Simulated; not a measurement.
Computed with an electronic-structure code, DFT PBE, scalar-relativistic, plane waves, PAW. Settings: cutoff 420 eV, Γ-centred meshes spaced at most about 0.3 Å⁻¹, and about 0.25 Å⁻¹ or finer for metals (2π included), Gaussian smearing. No spin polarisation.

All energies are static (0 K, no zero-point motion).

Problem. Which of these relaxed structures of AlGa2Sb3 is the lowest in energy?
A.

```
CELL_PARAMETERS angstrom
-2.19870 2.19870 9.32384
2.19870 -2.19870 9.32384
2.19870 2.19870 -9.32384
ATOMIC_POSITIONS crystal
Al 0.75000 0.25000 0.50000
Ga 0.41689 0.91689 0.50000
Ga 0.08311 0.58311 0.50000
Sb 0.00000 0.00000 0.00000
Sb 0.66657 0.66657 0.00000
Sb 0.33343 0.33343 0.00000
```

B.

```
CELL_PARAMETERS angstrom
4.38285 0.00000 0.00000
-2.19142 3.79566 0.00000
0.00000 0.00000 21.66410
ATOMIC_POSITIONS crystal
Al 0.00000 0.00000 0.16662
Al 0.00000 0.00000 0.83319
Ga 0.00000 0.00000 0.50019
Ga 0.66667 0.33333 0.00034
Ga 0.66667 0.33333 0.33378
Ga 0.66667 0.33333 0.66674
Sb 0.00000 0.00000 0.29165
Sb 0.00000 0.00000 0.62486
Sb 0.00000 0.00000 0.95821
Sb 0.66667 0.33333 0.12488
Sb 0.66667 0.33333 0.45835
Sb 0.66667 0.33333 0.79140
```

Solution. A. The other, B, lies 10 meV/atom higher. Forms: A I-4m2; B P3m1. Counting Sb atoms around Al and Ga (those within 1.25 times the shortest such distance or 1.15 times the sum of covalent radii, 1.27 where that leaves under three): A has Al 4, Ga 4; B has Al 4, Ga 4. Both come from invented guesses.

The k mesh leaves some 4 meV/atom of noise in the energy of each metallic cell. Spin–orbit coupling, which can matter for Sb, is left out. Cells relaxed within their symmetry can be saddle points. Some types were kept out of the candidates beforehand, so the set may lack a known form.
